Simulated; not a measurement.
The calculation used DFT PBE, scalar-relativistic, plane waves, PAW. All cells share a 420 eV cutoff and Γ-centred k meshes spaced at most about 0.3 Å⁻¹ (about 0.25 or finer for metals, 2π included). No spin polarisation.

All energies are static (0 K, no zero-point motion).

Two forms of Ga2AsSe4 were relaxed alike.

A. Space group R-3m (No. 166), trigonal, a = 3.810 Å, c = 39.727 Å. Ga has 3 Se at 2.51 Å and 3 Se at 2.92 Å; As has 6 Se at 2.73 Å; around Se on its first site lie 3 Ga at 2.51 Å; Se on its second site is surrounded by 3 As at 2.73 Å and 3 Ga at 2.92 Å.

B. Space group P-3m1 (No. 164), trigonal, a = 3.861 Å, c = 29.987 Å. Ga on its first site is surrounded by 1 Se at 2.35 Å and 3 Se at 2.50 Å; around Ga on its second site lie 1 Ga at 2.46 Å and 3 Se at 2.51 Å; As has 6 Se at 2.66–2.78 Å; around Se on its first site lie 3 Ga at 2.50 Å; around Se on its second site lie 1 Ga at 2.35 Å and 3 As at 2.78 Å; 2 more sites not described.

Question: Which would you expect to be lower, and how large is the difference?

Answer: B is lower, by 88 meV/atom. A has space group R-3m (No. 166), 23.8 Å³/atom and no gap on its mesh; B has space group P-3m1 (No. 164), 27.7 Å³/atom and a gap of 0.28 eV. Counting Se atoms around As and Ga (those within 1.25 times the shortest such distance or 1.15 times the sum of covalent radii, 1.27 where that leaves under three; a plus sign parts nearer from farther groups; a slash parts the counts of unlike sites), A has Ga 3+3, As 6 and B has Ga 3/4, As 6. Both come from invented guesses.

No dispersion correction is applied, so the spacing and binding between layers, chains or molecules are poorly described (R-3m, P-3m1), and this can change margins and order among such cells. Kohn–Sham gaps at this level usually fall short of measured ones. In R-3m an odd number of electrons in the primitive cell allows no gap without spin; a larger cell or a magnetic state could open one. Cells relaxed within their symmetry can be saddle points.
